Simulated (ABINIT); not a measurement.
The system is TiO.

```
CELL_PARAMETERS angstrom
0.00000 2.46929 2.46929
2.46929 0.00000 2.46929
2.46929 2.46929 0.00000
ATOMIC_POSITIONS crystal
Ti 0.00000 0.00000 0.00000
O 0.25000 0.25000 0.25000
```

The cell comes from a database or a generator and needn't be the stable form of this composition.

Base run:

| Quantity | Value |
| --- | --- |
| Program | ABINIT 10.8.3 (patched build) |
| Functional | LDA |
| Potentials or basis | PseudoDojo NC SR LDA v0.4 stringent |
| Cutoff | 1143 eV |
| k mesh | 7 × 7 × 7 |
| Occupations | fermi-dirac, width 0.05 eV |
| Spin | no spin polarisation |

Its results: band gap on the k mesh none (metal or under the smearing width); pressure -29.9 GPa.

The run is repeated on the same cell with these changes: functional from LDA to PBEsol; potentials or basis from PseudoDojo NC SR LDA v0.4 stringent to PseudoDojo NC SR PBEsol v0.4 stringent. What comes out?

Band gap on the k mesh none (metal or under the smearing width); pressure -26.2 GPa.

Caveats: semilocal functionals often make such compounds metallic where correlation or magnetic order opens a gap, which also shifts bond lengths; the pressure on the cell as given is tens of GPa (some runs); so large a pressure means that the cell lies far from this level's equilibrium, or that cutoff or potentials fall short (some runs).

Wall times with 2 atoms in the input: LDA single point, 28 s on one thread of Arm Neoverse V2; PBEsol single point, 37 s on one thread of Arm Neoverse V1. Launch command: `abinit run.abi > log 2>&1`. Each time covers all that its run computed. The hosts were shared with other jobs, which can slow a run.
